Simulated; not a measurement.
## A decomposition energy, worked out: MgZn3O4

Computed with DFT PBE, scalar-relativistic, plane waves, PAW. Settings: cutoff 420 eV, Γ-centred meshes spaced at most about 0.3 Å⁻¹ (2π included), Gaussian smearing. No spin polarisation.

Formation energies are uncorrected and refer to the elements' standard structures at the same level (O₂ as a molecule).

All energies are static (0 K, no zero-point motion).

A trial structure of MgZn3O4 (reached from: Mg and Zn ordered on rock salt sites; relaxed: space group P4/mmm (No. 123), a = 3.051 Å, c = 8.618 Å) has a formation energy of -1.627 eV/atom. At its composition the lowest mixture among the elements and 18 reference phases computed alike (known compounds that weren't computed, and may change it: Mg21Zn25, Mg4Zn7) consists of these:

```csv
phase,source,ΔE_f (eV/atom)
MgO (Fm-3m),Materials Project,-2.685
ZnO (P6_3mc),Materials Project,-1.424
```

Task: Write the balanced decomposition and find its energy per atom, per formula unit and per mole of formula units.

Result: Balancing Mg, Zn and O gives MgZn3O4 → MgO + 3 ZnO. The left side holds 8 atoms, and the products take 2/8 (MgO) and 6/8 (ZnO) of them. The mixture therefore lies at 2/8 × (-2.685) + 6/8 × (-1.424) = -1.739 eV/atom. The reaction energy is -1.739 − (-1.627) = -0.112 eV/atom. Times 8 atoms that is -0.896 eV per MgZn3O4, and times 96.485 it is -86 kJ per mole of MgZn3O4. Decomposition is downhill, so the trial structure is unstable against this mixture.
